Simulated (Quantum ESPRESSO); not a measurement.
TiSe, 2 atoms in the cell. The structure is cubic, space group F-43m (No. 216). The conventional cell has a = 6.206 Å, b = 6.206 Å, c = 6.206 Å, α = 90.00°, β = 90.00°, γ = 90.00°. Around Ti (site symmetry -43m) lie 4 Se at 2.69 Å. Se (site symmetry -43m) has 4 Ti at 2.69 Å as nearest neighbours. The cell comes from a database or a generator and needn't be the stable form of this composition.

| Item | Value |
| --- | --- |
| Program | Quantum ESPRESSO 7.5 |
| Task | single point |
| Functional | PBE |
| Potentials or basis | SSSP 1.3 efficiency PBE |
| Cutoff | 748 eV |
| Density cutoff | 5987 eV |
| k mesh | 5 × 5 × 5 |
| Occupations | gaussian, width 0.05 eV |
| Spin | collinear spin, ferromagnetic start |
| Starting moments | [2.0, 0.0] μB |
| Hubbard terms | Ti d U = 7 eV |
| Hubbard projectors | ortho-atomic |
| Double | 0 |
| Start of the occupations | atomic |
| Moments locked | none |
| Magnetic state asked for | fm |
| Formal shell electrons | 1 d2 |
| SCF threshold | 8e-08 Ry |
| Most SCF iterations | 100 |
| Mixing ndim | 20 |
| Mixing beta | 0.7 |

Potentials or basis: SSSP 1.3 efficiency PBE.

Launch:

```console
$ OMP_NUM_THREADS=1 mpirun -n 2 pw.x -nk 2 -in pw.in > pw.out
```

Hardware: 2 MPI ranks on Arm Neoverse V2 (shared host).

Estimate the wall time of this run.

It took 20 s on 2 MPI ranks on Arm Neoverse V2, with other jobs on the host, peak memory 0.44 GiB a rank. Counts: scf iterations 13, k pools 2, bands 18, k points 10, g dense 62847.
